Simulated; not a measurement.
# Ba₃C: from a trial structure to a relaxed crystal

Level of theory: DFT PBE, scalar-relativistic, plane waves, PAW. Cutoff 420 eV, Γ-centred k mesh, Gaussian smearing, no spin polarisation in the final step.

Ba₃C was placed on the anti-BiF3 (D0_3) structure type (Fm-3m, No. 225), with C in place of Bi, Ba in place of F, at a guessed volume.

```
Ba C
1.0
     0.00000    4.09879    4.09879
     4.09879    0.00000    4.09879
     4.09879    4.09879    0.00000
Ba C
3 1
Direct
  0.50000 0.50000 0.50000
  0.25000 0.25000 0.25000
  0.75000 0.75000 0.75000
  0.00000 0.00000 0.00000
```

Cell and atoms relax at zero pressure; the relaxation can't lower the symmetry of the start.

Energies over the elements count from the elements' standard structures at the same level, with no empirical corrections.

**Question.** What does it relax into?

**Answer.** It keeps Fm-3m (No. 225). The result has the BiF3 (D0_3) structure. Conventional cell: a = 7.802 Å. Around Ba on Wyckoff site b (1 atom of the primitive cell) lie 8 Ba at 3.38 Å and 6 C at 3.90 Å; Ba on Wyckoff site c (2 atoms of the primitive cell) is coordinated by 4 Ba at 3.38 Å, 4 C at 3.38 Å and 6 Ba at 3.90 Å; around C lie 8 Ba at 3.38 Å and 6 Ba at 3.90 Å.

```cif
data_structure
_symmetry_space_group_name_H-M 'Fm-3m'
_symmetry_Int_Tables_number 225
_cell_length_a 7.8022
_cell_length_b 7.8022
_cell_length_c 7.8022
_cell_angle_alpha 90.000
_cell_angle_beta 90.000
_cell_angle_gamma 90.000
_cell_volume 474.95
loop_
_atom_site_label
_atom_site_type_symbol
_atom_site_symmetry_multiplicity
_atom_site_Wyckoff_symbol
_atom_site_fract_x
_atom_site_fract_y
_atom_site_fract_z
_atom_site_occupancy
Ba1 Ba 4 b 0.50000 0.00000 0.00000 1
Ba2 Ba 8 c 0.25000 0.75000 0.75000 1
C1 C 4 a 0.00000 0.00000 0.00000 1
```

**Question.** What are its volume, energy, density and gap?

**Answer.** The volume per atom is 29.68 Å³ and the density is 5.93 g/cm³. The energy over the elements is 1.29 eV/atom. The gap on the 10×10×10 mesh is 0 eV (a metal).

The final run used a 10×10×10 mesh on its 4-atom cell and 0.10 eV smearing. For metals, differences of a few meV/atom aren't resolved. Symmetry constrained the relaxation, so the result can be a saddle point.

Cost: 3 runs of about 1.1 core-minutes in all, on Arm Neoverse V1 (shared hosts).